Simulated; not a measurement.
All numbers below come from an electronic-structure code, DFT PBE, scalar-relativistic, plane waves, PAW. Settings: cutoff 420 eV, Γ-centred meshes spaced at most about 0.3 Å⁻¹, and about 0.25 Å⁻¹ or finer for metals (2π included), Gaussian smearing. No spin polarisation.

Temperature and zero-point effects are left out.

Compare these two cells of Mg4Se, each relaxed at this level.

A.

```xyz
5
Lattice="-1.7903 1.7903 8.5227 1.7903 -1.7903 8.5227 1.7903 1.7903 -8.5227" Properties=species:S:1:pos:R:3 pbc="T T T"
Mg    0.0000    0.0000    6.9804
Mg    0.0000    0.0000   13.6344
Mg    0.0000    0.0000    3.4110
Mg    0.0000    0.0000   10.0650
Se    0.0000    0.0000    0.0000
```

B.

```xyz
10
Lattice="3.6362 0.0000 0.0000 -1.8181 3.1490 0.0000 0.0000 0.0000 21.2203" Properties=species:S:1:pos:R:3 pbc="T T T"
Mg    0.0000    0.0000    0.0000
Mg    1.8181    1.0497    3.3102
Mg    0.0000    2.0994   17.9101
Mg    1.8181    1.0497   13.0311
Mg    0.0000    0.0000   10.6101
Mg    0.0000    2.0994    8.1892
Mg    0.0000    0.0000    5.7605
Mg    0.0000    0.0000   15.4597
Se    1.8181    1.0497   19.5613
Se    0.0000    2.0994    1.6589
```

Question: Which form is favoured at zero pressure, and by what margin per atom?

Answer: B is lower, by 77 meV/atom. A has space group I4/mmm (No. 139), 21.9 Å³/atom and no gap on its mesh; B has space group P-3m1 (No. 164), 24.3 Å³/atom and no gap. Counting Mg atoms around Se (those within 1.25 times the shortest such distance or 1.15 times the sum of covalent radii; a plus sign parts nearer from farther groups), A has Se 8+2 and B has Se 6. The lower one is the more open, so pressure narrows the difference. Both come from invented guesses.

Cells relaxed within their symmetry can be saddle points.
